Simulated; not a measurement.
The system is GaF.

```xyz
2
Lattice="0.0000 2.5770 2.5770 2.5770 0.0000 2.5770 2.5770 2.5770 0.0000" Properties=species:S:1:pos:R:3 pbc="T T T"
Ga    1.2885    1.2885    1.2885
F     0.0000    0.0000    0.0000
```

The cell was built by a generator and needn't be a form met in nature.

Base run:

| Property | Result |
| --- | --- |
| Program | unnamed code |
| Functional | revPBE |
| Potentials or basis | built-in PAW |
| Cutoff | 420 eV (not typed: the program's choice for these potentials) |
| k mesh | 9 × 9 × 9 |
| Occupations | fermi-dirac, width 0.05 eV |
| Spin | no spin polarisation |

Its results: band gap on the k mesh 1.03 eV, direct; pressure 16.5 GPa.

Problem. The run is repeated on the same cell with these changes: functional from revPBE to PBEsol. What comes out?

Solution. Band gap on the k mesh 0.92 eV, direct; pressure 10.9 GPa.

PBEsol binds more tightly than revPBE, so the same cell stands under less pressure.

Caveats: the k mesh misses the band edges, so the gap on the mesh is wider than the one along the path; the PAW data sets come from PBE, with cores solved anew for the run's functional, which leaves a small shift of forces and pressure; so large a pressure means that the cell lies far from this level's equilibrium, or that cutoff or potentials fall short (some runs).

Wall-clock times with 2 atoms in the input: revPBE band structure, 2.1 s; PBEsol band structure, 2.1 s. They ran on 2 threads of Arm Neoverse V2. Launch command: `dft run input.yaml --threads 2 --pin off --max-ram 5632MiB --backend cpu --events-out ev --progress --plain --runs-dir out`. Each time covers all that its run computed. The hosts were shared, and the program was a development build.
